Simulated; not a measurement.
Level of theory: DFT PBE, scalar-relativistic, plane waves, PAW. All cells share a 420 eV cutoff and Γ-centred k meshes spaced at most about 0.3 Å⁻¹ (about 0.25 or finer for metals, 2π included). No spin polarisation.

All energies are static (0 K, no zero-point motion).

Two relaxed structures of ZrC:

1.

Space group Fm-3m (No. 225). a = 4.709 Å, b = 4.709 Å, c = 4.709 Å, α = 90.00°, β = 90.00°, γ = 90.00°
| atom | site | symmetry | x | y | z |
| --- | --- | --- | --- | --- | --- |
| Zr | 4b | m-3m | 0.5000 | 0.0000 | 0.0000 |
| C | 4a | m-3m | 0.0000 | 0.0000 | 0.0000 |

2.

Space group P6_3/mmc (No. 194). a = 3.376 Å, b = 3.376 Å, c = 5.282 Å, α = 90.00°, β = 90.00°, γ = 120.00°
| atom | site | symmetry | x | y | z |
| --- | --- | --- | --- | --- | --- |
| Zr | 2c | -6m2 | 0.3333 | 0.6667 | 0.2500 |
| C | 2a | -3m. | 0.0000 | 0.0000 | 0.0000 |

Problem. Which form is favoured at zero pressure, and by what margin per atom?

Solution. Cell 1 is lower, by 168 meV/atom. Cell 1 has the rock salt type, space group Fm-3m (No. 225), 13.0 Å³/atom and no gap on its mesh; cell 2 has the anti-nickel arsenide type, space group P6_3/mmc (No. 194), 13.0 Å³/atom and no gap. In cell 1, around Zr lie 6 C at 2.35 Å; around C lie 6 Zr at 2.35 Å. In cell 2, around Zr lie 6 C at 2.35 Å; around C lie 6 Zr at 2.35 Å and 2 C at 2.64 Å. Origin: cell 1, reached from a measured cell (COD), among other starts; cell 2, reached from a Materials Project cell, among other starts. Shaken at random and relaxed again, cell 1 came back. Checks on cell 1: no imaginary mode at Γ (other wave vectors untested).
